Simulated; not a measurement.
# Structure search for Si2Bi2Se

The calculation used an electronic-structure code, DFT PBE, scalar-relativistic, plane waves, PAW. Settings: cutoff 420 eV, Γ-centred meshes spaced at most about 0.3 Å⁻¹, and about 0.25 Å⁻¹ or finer for metals (2π included), Gaussian smearing. No spin polarisation.

Formation energies are uncorrected and refer to the elements' standard structures at the same level.

These are static total energies at zero pressure. Only the structures computed here compete, so a lower one can exist. For metals, differences of a few meV/atom aren't resolved. These runs have no spin–orbit coupling, which can matter for Bi. Kohn–Sham gaps at this level usually fall short of measured ones. The missing spin–orbit coupling can work the other way here. The reference form of Se is held partly by dispersion forces, which this level lacks.

Invented guesses were relaxed alike, and ends that match in structure were merged. ΔE counts from the first row. Coordination counts Bi or Si atoms around Se (for each partner element, those within 1.25 times its shortest distance or 1.15 times the sum of covalent radii, where it is the nearest in units of that sum or under 1.3; the shortest distance is added where it exceeds 1.18 times the sum of covalent radii). The ends were matched against large subsets of the Crystallography Open Database and the Materials Project, so a missing match doesn't prove that a structure is unreported.

```csv
#,reached from,type and space group,atoms,Å³/atom,coordination,ΔE (meV/atom),gap on mesh (eV),in databases
1,a cell proposed by chemical analogy,Cmc2_1 (No. 36),10,31.2,Se 2,0,0.08,no match
2,a cell proposed by chemical analogy,Imm2 (No. 44),5,31.5,Se 2,6,0.24,no match
3,"EuAs2Pd2 type (Cm), changed on relaxing",C2/m (No. 12),5,25.8,Se 4,59,0.00,no match
4,NiH2O2 type (P-3m1),P-3m1 (No. 164),5,24.7,Se 6,61,0.00,no match
5,TbSi2Pd2 type (I4/mmm),I4/mmm (No. 139),5,23.7,Se 8 from 3.2 Å,131,0.00,no match
```

The lowest: Space group Cmc2_1 (No. 36), orthorhombic, a = 12.148 Å, b = 7.335 Å, c = 7.009 Å. Around Si lie 1 Se at 2.35 Å and 3 Bi at 2.74–2.76 Å; Bi has 3 Si at 2.74–2.76 Å; around Se lie 2 Si at 2.35 Å. Its energy over the elements is +0.095 eV/atom. The separate elements lie lower, so it is unstable against them. An observed structure of this formula, if there is one, may be missing.

```cif
data_structure
_symmetry_space_group_name_H-M 'P 1'
_symmetry_Int_Tables_number 1
_cell_length_a 7.0955
_cell_length_b 7.0955
_cell_length_c 7.0091
_cell_angle_alpha 90.000
_cell_angle_beta 90.000
_cell_angle_gamma 62.245
_cell_volume 312.28
loop_
_atom_site_label
_atom_site_type_symbol
_atom_site_fract_x
_atom_site_fract_y
_atom_site_fract_z
_atom_site_occupancy
Si1 Si 0.69352 0.99273 0.71778 1
Si2 Si 0.00727 0.30648 0.71778 1
Si3 Si 0.30648 0.00727 0.21777 1
Si4 Si 0.99273 0.69352 0.21777 1
Bi1 Bi 0.06205 0.64774 0.82986 1
Bi2 Bi 0.35226 0.93795 0.82986 1
Bi3 Bi 0.93795 0.35226 0.32986 1
Bi4 Bi 0.64774 0.06205 0.32986 1
Se1 Se 0.70417 0.29583 0.84233 1
Se2 Se 0.29583 0.70417 0.34234 1
```

The second: Space group Imm2 (No. 44), orthorhombic, a = 4.234 Å, b = 12.126 Å, c = 6.142 Å. Si is surrounded by 1 Se at 2.34 Å and 3 Bi at 2.74–2.75 Å; Bi has 3 Si at 2.74–2.75 Å; Se has 2 Si at 2.34 Å. Counting Bi or Si atoms around Se, the first and the second both have Se 2. Cells relaxed within their symmetry can be saddle points. Some types were kept out of the candidates beforehand, so the set may lack a known form.
